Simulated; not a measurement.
**Mo18S36 supercell: relaxing the atoms and single point**

The task, for Mo18S36 supercell: 3 runs in a chain (relaxing the atoms and single point).

Method: DFT PBE, scalar-relativistic, plane waves, PAW, and further levels as typed in the inputs.

## Step 1: The system as given

The structure is hexagonal, space group P6_3/mmc (No. 194). Conventional cell: a = 3.169 Å, b = 3.169 Å, c = 12.324 Å, α = 90.00°, β = 90.00°, γ = 120.00°. Mo (site symmetry -6m2) is surrounded by 6 S at 2.41 Å. S (site symmetry 3m) is surrounded by 3 Mo at 2.41 Å.

As a file:

```cif
data_structure
_symmetry_space_group_name_H-M 'P 1'
_symmetry_Int_Tables_number 1
_cell_length_a 9.5070
_cell_length_b 9.5070
_cell_length_c 12.3240
_cell_angle_alpha 90.000
_cell_angle_beta 90.000
_cell_angle_gamma 120.000
_cell_volume 964.65
loop_
_atom_site_label
_atom_site_type_symbol
_atom_site_fract_x
_atom_site_fract_y
_atom_site_fract_z
_atom_site_occupancy
Mo1 Mo 0.11111 0.22222 0.25000 1
Mo2 Mo 0.22222 0.11111 0.75000 1
Mo3 Mo 0.11111 0.55556 0.25000 1
Mo4 Mo 0.22222 0.44444 0.75000 1
Mo5 Mo 0.11111 0.88889 0.25000 1
Mo6 Mo 0.22222 0.77778 0.75000 1
Mo7 Mo 0.44444 0.22222 0.25000 1
Mo8 Mo 0.55556 0.11111 0.75000 1
Mo9 Mo 0.44444 0.55556 0.25000 1
Mo10 Mo 0.55556 0.44444 0.75000 1
Mo11 Mo 0.44444 0.88889 0.25000 1
Mo12 Mo 0.55556 0.77778 0.75000 1
Mo13 Mo 0.77778 0.22222 0.25000 1
Mo14 Mo 0.88889 0.11111 0.75000 1
Mo15 Mo 0.77778 0.55556 0.25000 1
Mo16 Mo 0.88889 0.44444 0.75000 1
Mo17 Mo 0.77778 0.88889 0.25000 1
Mo18 Mo 0.88889 0.77778 0.75000 1
S1 S 0.11111 0.22222 0.62300 1
S2 S 0.22222 0.11111 0.12300 1
S3 S 0.11111 0.22222 0.87700 1
S4 S 0.22222 0.11111 0.37700 1
S5 S 0.11111 0.55556 0.62300 1
S6 S 0.22222 0.44444 0.12300 1
S7 S 0.11111 0.55556 0.87700 1
S8 S 0.22222 0.44444 0.37700 1
S9 S 0.11111 0.88889 0.62300 1
S10 S 0.22222 0.77778 0.12300 1
S11 S 0.11111 0.88889 0.87700 1
S12 S 0.22222 0.77778 0.37700 1
S13 S 0.44444 0.22222 0.62300 1
S14 S 0.55556 0.11111 0.12300 1
S15 S 0.44444 0.22222 0.87700 1
S16 S 0.55556 0.11111 0.37700 1
S17 S 0.44444 0.55556 0.62300 1
S18 S 0.55556 0.44444 0.12300 1
S19 S 0.44444 0.55556 0.87700 1
S20 S 0.55556 0.44444 0.37700 1
S21 S 0.44444 0.88889 0.62300 1
S22 S 0.55556 0.77778 0.12300 1
S23 S 0.44444 0.88889 0.87700 1
S24 S 0.55556 0.77778 0.37700 1
S25 S 0.77778 0.22222 0.62300 1
S26 S 0.88889 0.11111 0.12300 1
S27 S 0.77778 0.22222 0.87700 1
S28 S 0.88889 0.11111 0.37700 1
S29 S 0.77778 0.55556 0.62300 1
S30 S 0.88889 0.44444 0.12300 1
S31 S 0.77778 0.55556 0.87700 1
S32 S 0.88889 0.44444 0.37700 1
S33 S 0.77778 0.88889 0.62300 1
S34 S 0.88889 0.77778 0.12300 1
S35 S 0.77778 0.88889 0.87700 1
S36 S 0.88889 0.77778 0.37700 1
```

## Step 2: Relaxing the atoms: Mo18S36 supercell, no spin

input.yaml reads:

```yaml
crystal:
  lattice:
    - [9.507, 0.0, 0.0]
    - [-4.7535, 8.23330351, 0.0]
    - [0.0, 0.0, 12.324]
  atoms:
    - { symbol: Mo, position: [0.111111111, 0.222222222, 0.25] }
    - { symbol: Mo, position: [0.222222222, 0.111111111, 0.75] }
    - { symbol: Mo, position: [0.111111111, 0.555555556, 0.25] }
    - { symbol: Mo, position: [0.222222222, 0.444444444, 0.75] }
    - { symbol: Mo, position: [0.111111111, 0.888888889, 0.25] }
    - { symbol: Mo, position: [0.222222222, 0.777777778, 0.75] }
    - { symbol: Mo, position: [0.444444444, 0.222222222, 0.25] }
    - { symbol: Mo, position: [0.555555556, 0.111111111, 0.75] }
    - { symbol: Mo, position: [0.444444444, 0.555555556, 0.25] }
    - { symbol: Mo, position: [0.555555556, 0.444444444, 0.75] }
    - { symbol: Mo, position: [0.444444444, 0.888888889, 0.25] }
    - { symbol: Mo, position: [0.555555556, 0.777777778, 0.75] }
    - { symbol: Mo, position: [0.777777778, 0.222222222, 0.25] }
    - { symbol: Mo, position: [0.888888889, 0.111111111, 0.75] }
    - { symbol: Mo, position: [0.777777778, 0.555555556, 0.25] }
    - { symbol: Mo, position: [0.888888889, 0.444444444, 0.75] }
    - { symbol: Mo, position: [0.777777778, 0.888888889, 0.25] }
    - { symbol: Mo, position: [0.888888889, 0.777777778, 0.75] }
    - { symbol: S, position: [0.111111111, 0.222222222, 0.623] }
    - { symbol: S, position: [0.222222222, 0.111111111, 0.123] }
    - { symbol: S, position: [0.111111111, 0.222222222, 0.877] }
    - { symbol: S, position: [0.222222222, 0.111111111, 0.377] }
    - { symbol: S, position: [0.111111111, 0.555555556, 0.623] }
    - { symbol: S, position: [0.222222222, 0.444444444, 0.123] }
    - { symbol: S, position: [0.111111111, 0.555555556, 0.877] }
    - { symbol: S, position: [0.222222222, 0.444444444, 0.377] }
    - { symbol: S, position: [0.111111111, 0.888888889, 0.623] }
    - { symbol: S, position: [0.222222222, 0.777777778, 0.123] }
    - { symbol: S, position: [0.111111111, 0.888888889, 0.877] }
    - { symbol: S, position: [0.222222222, 0.777777778, 0.377] }
    - { symbol: S, position: [0.444444444, 0.222222222, 0.623] }
    - { symbol: S, position: [0.555555556, 0.111111111, 0.123] }
    - { symbol: S, position: [0.444444444, 0.222222222, 0.877] }
    - { symbol: S, position: [0.555555556, 0.111111111, 0.377] }
    - { symbol: S, position: [0.444444444, 0.555555556, 0.623] }
    - { symbol: S, position: [0.555555556, 0.444444444, 0.123] }
    - { symbol: S, position: [0.444444444, 0.555555556, 0.877] }
    - { symbol: S, position: [0.555555556, 0.444444444, 0.377] }
    - { symbol: S, position: [0.444444444, 0.888888889, 0.623] }
    - { symbol: S, position: [0.555555556, 0.777777778, 0.123] }
    - { symbol: S, position: [0.444444444, 0.888888889, 0.877] }
    - { symbol: S, position: [0.555555556, 0.777777778, 0.377] }
    - { symbol: S, position: [0.777777778, 0.222222222, 0.623] }
    - { symbol: S, position: [0.888888889, 0.111111111, 0.123] }
    - { symbol: S, position: [0.777777778, 0.222222222, 0.877] }
    - { symbol: S, position: [0.888888889, 0.111111111, 0.377] }
    - { symbol: S, position: [0.777777778, 0.555555556, 0.623] }
    - { symbol: S, position: [0.888888889, 0.444444444, 0.123] }
    - { symbol: S, position: [0.777777778, 0.555555556, 0.877] }
    - { symbol: S, position: [0.888888889, 0.444444444, 0.377] }
    - { symbol: S, position: [0.777777778, 0.888888889, 0.623] }
    - { symbol: S, position: [0.888888889, 0.777777778, 0.123] }
    - { symbol: S, position: [0.777777778, 0.888888889, 0.877] }
    - { symbol: S, position: [0.888888889, 0.777777778, 0.377] }
scf:
  occupations: { method: fixed }
output:
  forces: true
  stress: false
  eigenvalues: true
kpoints:
  mp_grid: { grid: [2, 2, 1] }
relax:
  f_tol: 0.02
  max_steps: 60
```

Started as:

```bash
> dft run input.yaml --threads 8 --pin off --max-ram 49152MiB --backend cpu --events-out ev --progress --plain --runs-dir out
```

Output, shortened:

```text
Warning: RAYON_NUM_THREADS=8 ignored (pool sized by the plan → 8); use --threads N
[...]
Pseudopotentials: kind: paw
Pseudopotential: Mo, paw, valence charge 14, recommended cutoff 420 eV (normal), Mo.paw
Pseudopotential: S, paw, valence charge 6, recommended cutoff 420 eV (normal), S.paw
Functional definition: PBE
[...]
Crystal: 54 atoms, lattice volume = 964.649 Å³
Basis set: ecut = 420 eV, 18809 PW (Γ), exchange–correlation on 128×128×180 points (8 copies of the dense FFT grid, shifted against one another)
Bands: 288, of which v1, the nominal top of the filled ones, is band 234 counted from 1 (233 counted from 0)
Symmetry: 216 space group operations
Space group: P63/mmc (ITA 194), of the structure as read, at distance tolerance 9.9e-5 Å
k-points: 2 of 4
[...]
SCF iter   1: F=—  HF=-121729.474481 eV  |F-HF|=—  |Δ(HF+E_count)|=         —  Δρ=5.42e-3  dr2=6.67e-2  ethr=1.77e-3  ⟨swp⟩=5.0  Hψ=1793  notcnv=0  defer=102
[...]
relax step   1: F+E_penalty+E_count = -121729.60441869 eV  Δ(F+E_penalty+E_count) = +0.000e0 eV  max|allowed force component| = 8.369e-2 eV/Å  Δτ_max = 0.0000 Å  (6 SCF iters, dr2 threshold 1.00e-5 eV, accepted)
[...]
relax step   2: F+E_penalty+E_count = -121729.60925258 eV  Δ(F+E_penalty+E_count) = -4.834e-3 eV  max|allowed force component| = 4.212e-2 eV/Å  Δτ_max = 0.0064 Å  (6 SCF iters, dr2 threshold 4.38e-7 eV, accepted)
[...]
    - { symbol: S, position: [0.5555555555555556, 0.4444444444444444, 0.12334733077593198] }
    - { symbol: S, position: [0.4444444444444443, 0.5555555555555555, 0.8766526692240678] }
    - { symbol: S, position: [0.5555555555555556, 0.4444444444444444, 0.37665266922406804] }
    - { symbol: S, position: [0.4444444444444444, 0.8888888888888888, 0.6233473307759319] }
    - { symbol: S, position: [0.5555555555555556, 0.7777777777777777, 0.12334733077593198] }
    - { symbol: S, position: [0.4444444444444444, 0.8888888888888888, 0.8766526692240678] }
    - { symbol: S, position: [0.5555555555555556, 0.7777777777777777, 0.37665266922406804] }
    - { symbol: S, position: [0.7777777777777777, 0.2222222222222222, 0.6233473307759319] }
    - { symbol: S, position: [0.8888888888888887, 0.1111111111111111, 0.12334733077593198] }
    - { symbol: S, position: [0.7777777777777777, 0.2222222222222222, 0.8766526692240678] }
    - { symbol: S, position: [0.8888888888888887, 0.1111111111111111, 0.37665266922406804] }
    - { symbol: S, position: [0.7777777777777777, 0.5555555555555555, 0.6233473307759319] }
    - { symbol: S, position: [0.8888888888888888, 0.4444444444444444, 0.12334733077593198] }
    - { symbol: S, position: [0.7777777777777777, 0.5555555555555555, 0.8766526692240678] }
    - { symbol: S, position: [0.8888888888888888, 0.4444444444444444, 0.37665266922406804] }
    - { symbol: S, position: [0.7777777777777777, 0.8888888888888888, 0.6233473307759319] }
    - { symbol: S, position: [0.8888888888888887, 0.7777777777777777, 0.12334733077593198] }
    - { symbol: S, position: [0.7777777777777777, 0.8888888888888888, 0.8766526692240678] }
    - { symbol: S, position: [0.8888888888888887, 0.7777777777777777, 0.37665266922406804] }
```

Wall time 12 s (8 threads of Intel Xeon Platinum 8488C (Sapphire Rapids), shared host); peak memory 2.8 GiB.

Step by step:

```
step  energy from step 1 (eV/cell)  largest force component (eV/Å)
   1                        0.0000                          0.0837
   2                       -0.0048                          0.0421
   3                       -0.0065                          0.0001
```

Step 1 is the start.

## Step 3: Single point

It takes the final geometry of step 2.

input.yaml reads:

```yaml
crystal:
  lattice:
    - [9.5069999978, 0.0, 0.0]
    - [-4.7534999989, 8.2333035119, 0.0]
    - [0.0, 0.0, 12.324]
  atoms:
    - { symbol: Mo, position: [0.1111111111, 0.2222222222, 0.25] }
    - { symbol: Mo, position: [0.2222222222, 0.1111111111, 0.75] }
    - { symbol: Mo, position: [0.1111111111, 0.5555555556, 0.25] }
    - { symbol: Mo, position: [0.2222222222, 0.4444444444, 0.75] }
    - { symbol: Mo, position: [0.1111111111, 0.8888888889, 0.25] }
    - { symbol: Mo, position: [0.2222222222, 0.7777777778, 0.75] }
    - { symbol: Mo, position: [0.4444444444, 0.2222222222, 0.25] }
    - { symbol: Mo, position: [0.5555555556, 0.1111111111, 0.75] }
    - { symbol: Mo, position: [0.4444444444, 0.5555555556, 0.25] }
    - { symbol: Mo, position: [0.5555555556, 0.4444444444, 0.75] }
    - { symbol: Mo, position: [0.4444444444, 0.8888888889, 0.25] }
    - { symbol: Mo, position: [0.5555555556, 0.7777777778, 0.75] }
    - { symbol: Mo, position: [0.7777777778, 0.2222222222, 0.25] }
    - { symbol: Mo, position: [0.8888888889, 0.1111111111, 0.75] }
    - { symbol: Mo, position: [0.7777777778, 0.5555555556, 0.25] }
    - { symbol: Mo, position: [0.8888888889, 0.4444444444, 0.75] }
    - { symbol: Mo, position: [0.7777777778, 0.8888888889, 0.25] }
    - { symbol: Mo, position: [0.8888888889, 0.7777777778, 0.75] }
    - { symbol: S, position: [0.1111111111, 0.2222222222, 0.6233473308] }
    - { symbol: S, position: [0.2222222222, 0.1111111111, 0.1233473308] }
    - { symbol: S, position: [0.1111111111, 0.2222222222, 0.8766526692] }
    - { symbol: S, position: [0.2222222222, 0.1111111111, 0.3766526692] }
    - { symbol: S, position: [0.1111111111, 0.5555555556, 0.6233473308] }
    - { symbol: S, position: [0.2222222222, 0.4444444444, 0.1233473308] }
    - { symbol: S, position: [0.1111111111, 0.5555555556, 0.8766526692] }
    - { symbol: S, position: [0.2222222222, 0.4444444444, 0.3766526692] }
    - { symbol: S, position: [0.1111111111, 0.8888888889, 0.6233473308] }
    - { symbol: S, position: [0.2222222222, 0.7777777778, 0.1233473308] }
    - { symbol: S, position: [0.1111111111, 0.8888888889, 0.8766526692] }
    - { symbol: S, position: [0.2222222222, 0.7777777778, 0.3766526692] }
    - { symbol: S, position: [0.4444444444, 0.2222222222, 0.6233473308] }
    - { symbol: S, position: [0.5555555556, 0.1111111111, 0.1233473308] }
    - { symbol: S, position: [0.4444444444, 0.2222222222, 0.8766526692] }
    - { symbol: S, position: [0.5555555556, 0.1111111111, 0.3766526692] }
    - { symbol: S, position: [0.4444444444, 0.5555555556, 0.6233473308] }
    - { symbol: S, position: [0.5555555556, 0.4444444444, 0.1233473308] }
    - { symbol: S, position: [0.4444444444, 0.5555555556, 0.8766526692] }
    - { symbol: S, position: [0.5555555556, 0.4444444444, 0.3766526692] }
    - { symbol: S, position: [0.4444444444, 0.8888888889, 0.6233473308] }
    - { symbol: S, position: [0.5555555556, 0.7777777778, 0.1233473308] }
    - { symbol: S, position: [0.4444444444, 0.8888888889, 0.8766526692] }
    - { symbol: S, position: [0.5555555556, 0.7777777778, 0.3766526692] }
    - { symbol: S, position: [0.7777777778, 0.2222222222, 0.6233473308] }
    - { symbol: S, position: [0.8888888889, 0.1111111111, 0.1233473308] }
    - { symbol: S, position: [0.7777777778, 0.2222222222, 0.8766526692] }
    - { symbol: S, position: [0.8888888889, 0.1111111111, 0.3766526692] }
    - { symbol: S, position: [0.7777777778, 0.5555555556, 0.6233473308] }
    - { symbol: S, position: [0.8888888889, 0.4444444444, 0.1233473308] }
    - { symbol: S, position: [0.7777777778, 0.5555555556, 0.8766526692] }
    - { symbol: S, position: [0.8888888889, 0.4444444444, 0.3766526692] }
    - { symbol: S, position: [0.7777777778, 0.8888888889, 0.6233473308] }
    - { symbol: S, position: [0.8888888889, 0.7777777778, 0.1233473308] }
    - { symbol: S, position: [0.7777777778, 0.8888888889, 0.8766526692] }
    - { symbol: S, position: [0.8888888889, 0.7777777778, 0.3766526692] }
scf:
  occupations: { method: fixed }
output:
  forces: false
  stress: false
  eigenvalues: true
  eigenstates:
    kpoints: [[0, 0, 0], [0.3333333333333, 0.3333333333333, 0]]
    e_range: [-3, 4]
kpoints:
  mp_grid: { grid: [2, 2, 1] }
```

Started as:

```bash
> dft run input.yaml --threads 8 --pin off --max-ram 49152MiB --backend cpu --events-out ev --progress --plain --runs-dir out
```

Output, shortened:

```text
Warning: RAYON_NUM_THREADS=8 ignored (pool sized by the plan → 8); use --threads N
[...]
[... 4 set-up lines as earlier in the session ...]
[...]
Crystal: 54 atoms, lattice volume = 964.649 Å³
Basis set: ecut = 420 eV, 18809 PW (Γ)
Bands: 288, of which v1, the nominal top of the filled ones, is band 234 counted from 1 (233 counted from 0)
[... 2 set-up lines as earlier in the session ...]
k-points: 2 of 4
[...]
SCF iter   1: F=—  HF=-121729.483171 eV  |F-HF|=—  |Δ(HF+E_count)|=         —  Δρ=5.43e-3  dr2=6.56e-2  ethr=1.77e-3  ⟨swp⟩=5.0  Hψ=1815  notcnv=0  defer=102
[...]
SCF iter   8: F=-121729.611032 eV  HF=-121729.611032 eV  |F-HF|=1.24e-8  |Δ(HF+E_count)|=   1.07e-7  Δρ=9.57e-7  dr2=2.04e-8  ethr=2.14e-11  ⟨swp⟩=10.5  Hψ=2419  notcnv=0
[...]
NSCF: frozen V_eff on 2 k-points
SCF converged after 8 iterations
Free energy (F): -121729.611032 eV
[...]
E sigma→0 (E₀):  -121729.611032 eV
Fermi energy:    10.909859 eV
[...]
--- Band table (eV) ---
[...]
```

It took 8.9 s on 8 threads of Intel Xeon Platinum 8488C (Sapphire Rapids), shared host; peak memory 2.9 GiB.

## Step 4: Single point: HSE06

It takes the final geometry of step 2.

Changes to input.yaml since step 3:

```diff
@@ -68,4 +68,6 @@
     kpoints: [[0, 0, 0], [0.3333333333333, 0.3333333333333, 0]]
-    e_range: [-3, 4]
+    e_range: [-3, 5]
 kpoints:
   mp_grid: { grid: [2, 2, 1] }
+hamiltonian:
+  xc: hse06
```

Started as:

```bash
> dft run input.yaml --threads 8 --pin off --max-ram 49152MiB --backend cpu --events-out ev --progress --plain --runs-dir out
```

Output, shortened:

```text
Warning: RAYON_NUM_THREADS=8 ignored (pool sized by the plan → 8); use --threads N
[...]
[... 3 set-up lines as earlier in the session ...]
Functional definition: HSE06
[...]
davidson cushion auto → on  (no smearing: the cushion is to keep the highest requested band from converging to the state above it; pin scf.eigensolver.cushion to override)
Crystal: 54 atoms, lattice volume = 964.649 Å³
Basis set: ecut = 420 eV, 18809 PW (Γ)
Bands: 288, of which v1, the nominal top of the filled ones, is band 234 counted from 1 (233 counted from 0)
[... 2 set-up lines as earlier in the session ...]
k-points: 2 of 4
[...]
Frozen-core exchange: fock
[...]
SCF 2 stopped early in 7 iterations: F = -121783.938989 eV  dr2 = 6.35e-5
hybrid outer 1: dexx = +1.850e-1 eV, tail = 2.45e-4 eV
[...]
Frozen-core exchange: fock
[...]
SCF iter   6: F=-121783.938953 eV  HF=-121783.938953 eV  |F-HF|=1.75e-10  |Δ(HF+E_count)|=   2.29e-8  Δρ=1.86e-7  dr2=3.67e-8  ethr=9.27e-12 (applied; sched 1.14e-12)  ⟨swp⟩=3.0  Hψ=1511  notcnv=0
[...]
hybrid outer 2: dexx = +2.793e-5 eV, tail = 2.18e-7 eV, Δε = 1.88e-3 eV (about 5.25e-5 eV left of the loop's levels)
NSCF: frozen V_eff on 2 k-points
hybrid SCF converged: 2 outer / 13 inner (+5 warm-up), last move |dexx| = 2.79e-5 eV, tail = 2.18e-7 eV
Stability not checked: this state was not tested for a lower state beside it, because the functional holds exact exchange (a hybrid, or Hartree-Fock), whose exchange loop this test does not read (fock_operator; see scf.lower_state_search)
Free energy (F): -121783.938956 eV
Frozen-core exchange: fock
[...]
E sigma→0 (E₀):  -121783.938956 eV
Fermi energy:    10.536509 eV
[...]
--- Band table (eV) ---
[...]
```

Wall time 3.4 min (8 threads of Intel Xeon Platinum 8488C (Sapphire Rapids), shared host); peak memory 10 GiB.

## Step 5: Summary of results

| step | level | energy above the lowest (eV) | gap on the mesh (eV) | time |
| --- | --- | --- | --- | --- |
| 2 | PBE | 0.000 | 0.89 | 12 s |
| 3 | PBE | 0.000 | 0.89 | 8.9 s |
| 4 | HSE06 | n/a | 1.45 | 3.4 min |

Energies compare only among runs of one formula, size, charge, level and basis; each such set counts from its lowest member.

The rows set the runs side by side; convergence of the settings was not tested in this session.
